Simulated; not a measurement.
# Ga2AsN (ordering on wurtzite) by several functionals

All numbers come from an electronic-structure code. Note: simulated data, non-magnetic, for a generated structure that need not be the stable one.

The cell is Ga2AsN as one 8-atom ordering (P3m1) on the wurtzite lattice; cell and atoms were relaxed with r2SCAN. Space group P3m1 (No. 156), trigonal; a = 3.599 Å, c = 11.878 Å in the conventional setting, 16.66 Å³ an atom. N is surrounded by 4 Ga at 1.94–2.14 Å; As is surrounded by 4 Ga at 2.34–2.41 Å; N is surrounded by 4 Ga at 1.95–2.14 Å; As is surrounded by 4 Ga at 2.32–2.46 Å; Ga is surrounded by 4 N at 1.94–2.14 Å; Ga is surrounded by 4 As at 2.32–2.41 Å; Ga is surrounded by 1 N at 1.95 Å and 3 As at 2.34 Å; Ga is surrounded by 3 N at 2.14 Å and 1 As at 2.46 Å.

```xyz
8
Lattice="3.5990 0.0000 0.0000 -1.7995 3.1168 0.0000 0.0000 0.0000 11.8784" Properties=species:S:1:pos:R:3 pbc="T T T"
N     1.7995    1.0389   -0.2644
As    1.7995    1.0389    6.1466
N     0.0000    2.0779    9.1647
As    0.0000    2.0779    2.6973
Ga    1.7995    1.0389    9.6761
Ga    1.7995    1.0389    3.7362
Ga    0.0000    2.0779    7.2122
Ga    0.0000    2.0779    0.2359
```

Relaxed lattice by functional, symmetry kept:
```
functional   k mesh  a (Å)   c (Å)  volume (Å³/atom)
       PBE  12×12×2  3.645  12.037             17.31
    r2SCAN  12×12×2  3.599  11.878             16.66
```

Band edges at fixed r2SCAN geometry:
```
  level   k mesh             gap (eV)  kind  edges  least direct gap (eV)       rough cost
    PBE  12×12×2  none (overlap 0.26)     –      –                      –  60 core-seconds
PBE+SOC  12×12×2  none (overlap 0.27)     –      –                      –   6 core-minutes
 r2SCAN  12×12×2  none (overlap 0.17)     –      –                      –  80 core-seconds
```
All runs use a smearing of 0.02 eV.
Wave cutoffs: 420 eV, 500 eV (r2SCAN).
Points off the special ones are mesh points or PBE's searched band edges, reused at the other levels.
Costs come from shared machines and give only the order; PBE's includes the band path. The runs had 4 threads of Arm Neoverse V2 (shared host).

r2SCAN gives no gap: the lowest nominally empty band dips 0.17 eV below the top of the last filled one (its bottom at K–Γ (0.75 of the way from K), the top at A–L (0.17 of the way from A)), so the cell is a metal or semimetal at this level. PBE+SOC gives no gap: the lowest nominally empty band dips 0.27 eV below the top of the last filled one (its bottom at K–Γ (0.75 of the way from K), the top at A–L (0.20 of the way from A)), so the cell is a metal or semimetal at this level.

No level opens a gap, but no hybrid is among them, and semilocal functionals can close a real gap.

Only the levels marked +SOC include spin-orbit coupling.
